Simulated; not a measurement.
Level of theory: DFT PBE, scalar-relativistic, plane waves, PAW. Cutoff 420 eV, Γ-centred meshes of about 0.25 Å⁻¹ or finer for metals and 0.3 Å⁻¹ for insulators (2π included), Gaussian smearing. No spin polarisation.

Temperature and zero-point effects are left out.

Compare these two cells of CuMo₇, each relaxed at this level.

A.

Space group Pm-3 (No. 200). a = 4.983 Å, b = 4.983 Å, c = 4.983 Å, α = 90.00°, β = 90.00°, γ = 90.00°
```tsv
atom	site	symmetry	x	y	z
Cu	1a	m-3.	0.0000	0.0000	0.0000
Mo	6f	mm2..	0.0000	0.5000	0.7517
Mo	1b	m-3.	0.5000	0.5000	0.5000
```

B.

Space group P4/mmm (No. 123). a = 3.187 Å, b = 3.187 Å, c = 12.089 Å, α = 90.00°, β = 90.00°, γ = 90.00°
```json
{"atom": "Cu", "site": "1a", "symmetry": "4/mmm", "x": "0.0000", "y": "0.0000", "z": "0.0000"}
{"atom": "Mo", "site": "2h", "symmetry": "4mm", "x": "0.5000", "y": "0.5000", "z": "0.8831"}
{"atom": "Mo", "site": "2g", "symmetry": "4mm", "x": "0.0000", "y": "0.0000", "z": "0.2396"}
{"atom": "Mo", "site": "2h", "symmetry": "4mm", "x": "0.5000", "y": "0.5000", "z": "0.3702"}
{"atom": "Mo", "site": "1b", "symmetry": "4/mmm", "x": "0.0000", "y": "0.0000", "z": "0.5000"}
```

**Question.** Which is lower in energy, and by how much?

**Answer.** B is lower, by 10 meV/atom. A has space group Pm-3 (No. 200), 15.5 Å³/atom and no gap on its mesh; B has Cu and Mo ordered on bcc sites, space group P4/mmm (No. 123), 15.3 Å³/atom and no gap. Counting all near atoms (those within 1.25 times the shortest distance at each site; a plus sign parts nearer from farther groups; a slash parts the counts of unlike sites), A has Cu 12, Mo 12/2+12 and B has Cu 10+4, Mo 14/8+6. Even the lower one lies +0.13 eV/atom against the reference forms of the elements (uncorrected), so neither is stable at this level. Both come from trial cells of a structure search, whose lowest cell (Cmmm, 15.4 Å³/atom) lies 52 meV/atom below the lower of the two.

For metals, differences of a few meV/atom aren't resolved. Trial moments fell under 0.15 μB along the way in Pm-3 and P4/mmm; another start might hold them. With atoms moved at random, B came back. A had no clear such test and can be a saddle point. Some structure types and database cells were kept out of the candidates from the start, so a known form may be missing.

Wall times with 8 atoms in the input, where recorded: PBE single point (2 runs), 26 to 49 s each; PBE cell relaxation (3 runs), 84 s to 4 min each. They ran on one thread of Intel Xeon at 2.7 GHz. Launch command: `dft run input.yaml --threads 1 --pin off --max-ram 2560MiB --backend cpu --events-out ev --progress --plain --runs-dir out`. Each time covers all that its run computed. The hosts were shared with other jobs. The program was a development build.
